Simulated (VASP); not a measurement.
A run of VASP 6.6.1:

INCAR

```
PREC = Accurate
ENCUT = 520
EDIFF = 1E-6
ISMEAR = 1
SIGMA = 0.1
LREAL = False
LASPH = True
NELM = 120
ALGO = Normal
ISIF = 3
LWAVE = False
LCHARG = False
GGA = PE
IBRION = 2
NSW = 90
EDIFFG = -0.01
LATTICE_CONSTRAINTS = .FALSE. .FALSE. .TRUE.
KPAR = 4
```

File KPOINTS:

```
regular mesh
0
Gamma
  20 20 3
```

POSCAR

```
Rh
1.0
    2.7076391100      0.0000000000      0.0000000000
   -1.3538195600      2.3448842800      0.0000000000
    0.0000000000      0.0000000000     37.5832234100
Rh
17
Direct
    0.0000000000      0.0000000000      0.0000000000
    0.3333330000      0.6666670000      0.0588235400
    0.6666670000      0.3333330000      0.1176470700
    0.0000000000      0.0000000000      0.1764706100
    0.3333330000      0.6666670000      0.2352941400
    0.6666670000      0.3333330000      0.2941176800
    0.0000000000      0.0000000000      0.3529412100
    0.3333330000      0.6666670000      0.4117647500
    0.6666670000      0.3333330000      0.4705882900
    0.0000000000      0.0000000000      0.5294118200
    0.3333330000      0.6666670000      0.5882353600
    0.6666670000      0.3333330000      0.6470588900
    0.0000000000      0.0000000000      0.7058824300
    0.3333330000      0.6666670000      0.7647059600
    0.6666670000      0.3333330000      0.8235295000
    0.0000000000      0.0000000000      0.8823530400
    0.3333330000      0.6666670000      0.9411765700
```

Potentials or basis: VASP PAW PBE potentials, release 64 (Rh_pv).

Command:

```sh
$ cat potpaw_PBE.64/Rh_pv/POTCAR > POTCAR
$ mpirun -np 4 vasp_std > vasp.out
```

Hardware: 4 MPI ranks on Intel(R) Xeon(R) 6975P-C (Granite Rapids), on a shared host.

Estimate the wall time of this run.

Run time: 120 min on 4 MPI ranks on Intel(R) Xeon(R) 6975P-C (Granite Rapids), on a shared host, peak memory 2.4 GiB a rank. Counts: scf iterations 118, k points 121, ion steps 6.
